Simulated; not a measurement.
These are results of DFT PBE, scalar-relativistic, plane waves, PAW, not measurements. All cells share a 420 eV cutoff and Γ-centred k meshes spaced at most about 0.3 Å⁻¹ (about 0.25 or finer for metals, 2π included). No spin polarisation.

Temperature and zero-point effects are left out.

Two relaxed structures of Zr2NbN3:

A.

```xyz
6
Lattice="3.0992 0.0000 0.0000 0.0000 3.0992 0.0000 0.0000 0.0000 8.4315" Properties=species:S:1:pos:R:3 pbc="T T T"
Zr    0.0000    1.5496    5.4458
Zr    1.5496    0.0000    2.9857
Nb    0.0000    0.0000    0.0000
N     1.5496    1.5496    0.0000
N     0.0000    1.5496    3.1817
N     1.5496    0.0000    5.2498
```

B.

```xyz
6
Lattice="3.1521 0.0000 0.0000 0.0000 3.1521 0.0000 0.0000 0.0000 9.0443" Properties=species:S:1:pos:R:3 pbc="T T T"
Zr    1.5761    1.5761    6.4381
Zr    1.5761    1.5761    2.6062
Nb    0.0000    0.0000    0.0000
N     0.0000    0.0000    6.9823
N     0.0000    0.0000    2.0620
N     1.5761    1.5761    4.5222
```

**Question.** Which form is favoured at zero pressure, and by what margin per atom?

**Answer.** A is lower, by 231 meV/atom. A has space group P-4m2 (No. 115), 13.5 Å³/atom and no gap on its mesh; B has space group P4/mmm (No. 123), 15.0 Å³/atom and no gap. Counting N atoms around Nb and Zr (those within 1.25 times the shortest such distance or 1.15 times the sum of covalent radii; a plus sign parts nearer from farther groups), A has Zr 5, Nb 4 and B has Zr 1+4, Nb 2. The denser one is the lower, and pressure would at first widen the difference. In A, around Zr lie 5 N at 2.20–2.26 Å, 4 Zr at 3.10 Å, 4 Zr at 3.29 Å, 2 N at 3.36 Å and 2 Nb at 3.36 Å; around Nb lie 4 N at 2.19 Å, 4 Nb at 3.10 Å and 4 Zr at 3.36 Å; around N on a site of symmetry -4m2 lie 4 Nb at 2.19 Å; 1 more site not described. In B, Zr is surrounded by 1 N at 1.92 Å, 4 N at 2.29 Å, 4 Zr at 3.15 Å and 4 Nb at 3.43 Å; Nb is surrounded by 2 N at 2.06 Å, 4 Nb at 3.15 Å and 8 Zr at 3.43 Å; N on a site of symmetry 4mm is surrounded by 1 Nb at 2.06 Å and 4 Zr at 2.29 Å; 1 more site not described. Both come from invented guesses.

Cells relaxed within their symmetry can be saddle points.
